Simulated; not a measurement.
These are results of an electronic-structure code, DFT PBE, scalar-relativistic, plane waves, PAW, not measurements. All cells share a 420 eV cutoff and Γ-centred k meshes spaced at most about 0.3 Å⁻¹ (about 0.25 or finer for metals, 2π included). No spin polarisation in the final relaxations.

Each of these unrelaxed guesses is relaxed in cell and atoms within its symmetry. A guess keeps its type if space group and coordination stay and the shape of the cell changes little (axis ratios within about 15 %, angles within 6°); the volume may change.

1. Be2ZnTe3

Space group P3m1 (No. 156). a = 3.971 Å, b = 3.971 Å, c = 9.727 Å, α = 90.00°, β = 90.00°, γ = 120.00°
| atom | site | symmetry | x | y | z |
| --- | --- | --- | --- | --- | --- |
| Be | 1b | 3m. | 0.3333 | 0.6667 | 0.0000 |
| Be | 1c | 3m. | 0.6667 | 0.3333 | 0.6667 |
| Zn | 1a | 3m. | 0.0000 | 0.0000 | 0.3333 |
| Te | 1c | 3m. | 0.6667 | 0.3333 | 0.9167 |
| Te | 1a | 3m. | 0.0000 | 0.0000 | 0.5833 |
| Te | 1b | 3m. | 0.3333 | 0.6667 | 0.2500 |

2. B3N2

Space group R32:H (No. 155). a = 4.788 Å, b = 4.788 Å, c = 5.800 Å, α = 90.00°, β = 90.00°, γ = 120.00°
| atom | site | symmetry | x | y | z |
| --- | --- | --- | --- | --- | --- |
| B | 9d | .2 | 0.6667 | 0.5833 | 0.3333 |
| N | 6c | 3. | 0.0000 | 0.0000 | 0.2600 |

3. MgZn2Te3

Space group P-3m1 (No. 164). a = 4.135 Å, b = 4.135 Å, c = 10.129 Å, α = 90.00°, β = 90.00°, γ = 120.00°
| atom | site | symmetry | x | y | z |
| --- | --- | --- | --- | --- | --- |
| Mg | 1a | -3m. | 0.0000 | 0.0000 | 0.0000 |
| Zn | 2d | 3m. | 0.3333 | 0.6667 | 0.3333 |
| Te | 1b | -3m. | 0.0000 | 0.0000 | 0.5000 |
| Te | 2d | 3m. | 0.3333 | 0.6667 | 0.8333 |

4. SnP4

Space group P4mm (No. 99). a = 4.549 Å, b = 4.549 Å, c = 5.801 Å, α = 90.00°, β = 90.00°, γ = 90.00°
| atom | site | symmetry | x | y | z |
| --- | --- | --- | --- | --- | --- |
| Sn | 1b | 4mm | 0.5000 | 0.5000 | 0.8695 |
| P | 1b | 4mm | 0.5000 | 0.5000 | 0.1843 |
| P | 2c | 2mm. | 0.5000 | 0.0000 | 0.5941 |
| P | 1a | 4mm | 0.0000 | 0.0000 | 0.0978 |

5. CrSiGe3 (collinear spin from parallel moments)

Space group Pm-3m (No. 221). a = 4.352 Å, b = 4.352 Å, c = 4.352 Å, α = 90.00°, β = 90.00°, γ = 90.00°
```csv
atom,site,symmetry,x,y,z
Cr,1b,m-3m,0.5000,0.5000,0.5000
Si,1a,m-3m,0.0000,0.0000,0.0000
Ge,3c,4/mm.m,0.0000,0.5000,0.5000
```

Task: Which guesses survive the relaxation?

Result: Guesses 1, 3 and 5 keep their type. Symmetry leaves only the cell edge free in guess 5, so these can't change.

```
guess  kept  start group  end group  V start (Å³/atom)  V end  b/a and c/a, end over start  nearest neighbours start  nearest neighbours end
    1   yes         P3m1       P3m1               22.1   24.9                   1.00, 1.00          Be 4, Te 4, Zn 4        Be 4, Te 4, Zn 4
    2    no          R32        R32                7.7   11.3                   1.00, 2.59                  B 8, N 6                B 2, N 3
    3   yes        P-3m1      P-3m1               25.0   25.0                   1.00, 1.01          Mg 6, Te 6, Zn 6        Mg 6, Te 6, Zn 6
    4    no         P4mm       P4mm               24.0   20.4                   1.00, 2.18            P 1/2/16, Sn 1               P 4, Sn 5
    5   yes        Pm-3m      Pm-3m               16.5   20.3                   1.00, 1.00         Cr 6, Ge 2, Si 12       Cr 6, Ge 2, Si 12
```

Neighbours count within 15 % of an atom's shortest distance; end groups are read at 0.02 Å (0.05 Å in metals).

Weakly bound directions are ill-defined at this level, which has no dispersion term (B3N2 R32, SnP4 P4mm). Spin–orbit coupling, which can matter for Te, is left out. In B3N2 R32 an odd number of electrons in the primitive cell allows no gap without spin; a larger cell or a magnetic state could open one. Trial moments died out on the coarse mesh in CrSiGe3 Pm-3m; another magnetic start might hold. Cells relaxed within their symmetry can be saddle points.

In counts of neighbours, a slash parts the counts of unlike sites.

Wall times, where recorded: PBE single point (5 atoms), 26 s; PBE cell relaxation (5 runs, 5 to 6 atoms), 71 s to 9.3 min each. They ran on one thread of Intel Xeon at 2.5 GHz (Skylake/Cascade Lake). Launch command: `dft run input.yaml --threads 1 --pin off --max-ram 2560MiB --backend cpu --events-out ev --progress --plain --runs-dir out`. This isn't a like-for-like benchmark. The hosts were shared, and the program was a development build.
